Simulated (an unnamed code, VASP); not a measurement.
Fe: VASP beside the unnamed code

```
CELL_PARAMETERS angstrom
2.45202 0.00000 0.00000
-0.81734 2.31179 0.00000
0.00000 0.00000 19.00620
ATOMIC_POSITIONS crystal
Fe 0.25000 0.25000 0.34213
Fe 0.75000 0.75000 0.44682
Fe 0.25000 0.25000 0.55318
Fe 0.75000 0.75000 0.65787
```

Alike in both runs: functional PBE; k mesh 17 × 17 × 1; occupations fermi-dirac, width 0.1 eV; collinear spin.

The unnamed code relaxed the structure, and its values are those at the end. VASP's run is a single point on that final structure, the one shown.

|  | VASP | unnamed code |
| --- | --- | --- |
| version | VASP 6.6.1 | unnamed code |
| potentials or method | VASP PAW PBE potentials, release 64 (Fe) | PAW with the unnamed code's default frozen-core files, scalar-relativistic |
| plane-wave cutoff (eV) | 520 | 420 |
| valence electrons in the cell | 32 | 64 |

```csv
,VASP,unnamed code,unnamed code less VASP
rms of the force components (eV/Å),0.006,0.000,-0.0059
net moment per atom (μB),2.45,2.42,-0.023
size of the moment on the site where the two differ most (μB),2.28,2.30,+0.017
```

Site moments also hang on the region over which each program counts them. The functional is the same, so the differences come from potentials, cutoffs and numerics. The two sets of potentials don't hold the same shells in valence. The unnamed code warned: «stress_scf_threshold_loose».

Time and hardware:

- unnamed code: 184 s of wall time on 2 threads of an Arm Neoverse V1, started by `dft run input.yaml --threads 2 --pin off --max-ram 4096MiB --backend cpu --events-out ev --progress --plain --runs-dir out`.

Each time is that of a single run on a host shared with other jobs, which can slow it. The unnamed code's time covers its whole relaxation, of 4 steps. The unnamed code was a development build. These times show the scale of the cost.
